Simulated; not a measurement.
Cu: energy above lowest point and pressure against volume per atom

Results calculated with a development build, not measured. Equation of state of a cubic crystal from periodic Kohn-Sham density functional theory without spin; pressure of the converged LAPW basis.

Cell of the first row (space group Fm-3m, No. 225):
```
cell vectors (Å)
   0.0000     1.7654     1.7654
   1.7654     0.0000     1.7654
   1.7654     1.7654     0.0000
atoms (fractions of the cell vectors)
Cu  0.00000  0.00000  0.00000
```

Settings of every row: formula Cu; structure type fcc; functional r2SCAN; spin treatment none; k mesh 16x16x16; occupation method fermi-dirac; occupation width 0.1 eV; datasets all-electron LAPW; dirac inner shells no; nucleus point.

Limits: modest k-mesh, values are not fully converged in k.

| row | volume per atom (Å³) | energy above lowest point (meV/atom) | pressure (GPa) |
| --- | --- | --- | --- |
| 1 | 11.004 | 8.74 | 6.899 |
| 2 | 11.363 | 0 | 1.095 |
| 3 | 11.722 | 3.1 | -3.713 |
| 4 | 12.08 | ? | ? |
| 5 | 12.439 | 37.03 | -10.975 |

Question: what energy above lowest point and pressure should row 4 give?

Worked fit of energy above lowest point. Take u = (V_r/V)^(2/3) − 1 with V_r = 11.543 Å³ an atom, which is twice the finite (Eulerian) strain; such expansions in the strain, on which the Birch-Murnaghan equation of state is built, carry the rest volume and the bulk modulus. The shown rows have u = 0.03239, 0.01053, -0.01021, -0.04862. Least squares give energy above lowest point = 0.23 − 145.65 × u + 12577.5 × u² meV/atom; a straight line predicts inner rows, each left out in turn, worse (root mean square 13 against 0.18 meV/atom). The rows lie off it by 0.03, -0.09, 0.07, -0.01 (root mean square 0.059 meV/atom). Its lowest point lies at u = 0.0058, or V = 11.44 Å³ an atom, and the curvature there gives the bulk modulus at fixed shape and fractions, B = (4/9)(1 + u)² E″(u)/V = 158 GPa. The withheld row has u = -0.02986, so the fit gives 0.23 − 145.65 × (-0.02986) + 12577.5 × (-0.02986)² = 15.79 meV/atom.

The calculation gave 16.01 meV/atom. The fit lies 0.22 meV/atom (1.4 % of the value, 0.59 % of the column's range) below it; its largest miss of a shown row is 0.09 meV/atom.

Worked fit of pressure. Take u = (V_r/V)^(2/3) − 1 with V_r = 11.543 Å³ an atom, which is twice the finite (Eulerian) strain; such expansions in the strain, on which the Birch-Murnaghan equation of state is built, carry the rest volume and the bulk modulus. The shown rows have u = 0.03239, 0.01053, -0.01021, -0.04862. Least squares give pressure = −1.4252 + 232.678 × u + 746.59 × u² GPa; a straight line predicts inner rows, each left out in turn, worse (root mean square 0.77 against 0.026 GPa). The rows lie off it by 0.005, -0.013, 0.010, -0.002 (root mean square 0.0086 GPa). The pressure vanishes at u = 0.0060, or V = 11.44 Å³ an atom, and there the bulk modulus at fixed shape and fractions is B = −V dP/dV = (2/3)(1 + u) dP/du = 162 GPa. The withheld row has u = -0.02986, so the fit gives −1.4252 + 232.678 × (-0.02986) + 746.59 × (-0.02986)² = -7.707 GPa.

The calculation gave -7.69 GPa. The fit lies 0.017 GPa (0.095 % of the column's range) below it; its largest miss of a shown row is 0.013 GPa.
